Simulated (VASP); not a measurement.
# SrNbO3: relaxation of cell and atoms with LDA

The system is SrNbO3.

```xyz
5
Lattice="4.0697 0.0000 0.0000 0.0000 4.0697 0.0000 0.0000 0.0000 4.0697" Properties=species:S:1:pos:R:3 pbc="T T T"
Sr    2.0348    2.0348    2.0348
Nb    0.0000    0.0000    0.0000
O     2.0348    0.0000    0.0000
O     0.0000    2.0348    0.0000
O     0.0000    0.0000    2.0348
```

The cell was built by a generator and needn't be a form met in nature.

```json
{
  "Program": "VASP 6.6.1",
  "Task": "relaxation of cell and atoms",
  "Functional": "LDA",
  "Potentials or basis": "VASP PAW LDA potentials, release 64 (Sr_sv, Nb_sv, O)",
  "Cutoff": "600 eV",
  "k mesh": "8 × 8 × 8",
  "Occupations": "gaussian, width 0.03 eV",
  "Spin": "no spin polarisation",
  "Further INCAR settings": "ALGO = Normal; EDIFF = 1e-06; IBRION = 2; EDIFFG = -0.01; NSW = 90; ISIF = 3"
}
```

```
Relaxed volume                         : 12.66 Å³/atom
Relaxed cell                           : a = 3.986 Å, b = 3.986 Å, c = 3.986 Å, α = 90.00°, β = 90.00°, γ = 90.00°
Space group after relaxing (to 0.05 Å) : Pm-3m (No. 221)
Energy gained by relaxing              : 29.6 meV/atom
Ionic steps                            : 4
Pressure after relaxing                : 0.0 GPa
Band gap on the k mesh                 : none (metal or under the smearing width)
```

Step by step:
```csv
step,energy change (eV),largest force (eV/Å),pressure (GPa),volume (Å³)
1,0.0000,0.0000,-11.02,67.40
2,0.0920,0.0000,18.01,58.76
3,-0.1481,0.0000,-0.21,63.40
4,-0.1482,0.0000,0.04,63.32
```

Final structure:
```
Sr Nb O
1.0
     3.98576    0.00000    0.00000
     0.00000    3.98576    0.00000
     0.00000    0.00000    3.98576
Sr Nb O
1 1 3
Direct
  0.50000 0.50000 0.50000
  0.00000 0.00000 0.00000
  0.50000 0.00000 0.00000
  0.00000 0.50000 0.00000
  0.00000 0.00000 0.50000
```

Levels at points of the mesh, in eV from the Fermi level:
```csv
k point,band 18,band 19,band 20,band 21,band 22,band 23
"(0.00, 0.00, 0.00)",-4.28,-4.28,-4.28,-1.48,-1.48,-1.48
"(0.50, 0.00, 0.00)",-5.82,-4.49,-4.49,-1.15,1.36,1.36
"(0.50, 0.50, 0.00)",-5.43,-4.93,-3.97,1.40,1.40,2.26
"(0.50, 0.50, 0.50)",-3.88,-3.88,-3.88,2.71,2.74,2.75
```

It took 2.6 min on 1 thread of Intel(R) Xeon(R) Platinum 8488C (Sapphire Rapids), on a shared host, peak memory 0.23 GiB.

Caveat: an odd number of electrons without spin polarisation forces a metal; a magnetic or distorted state may lie lower.
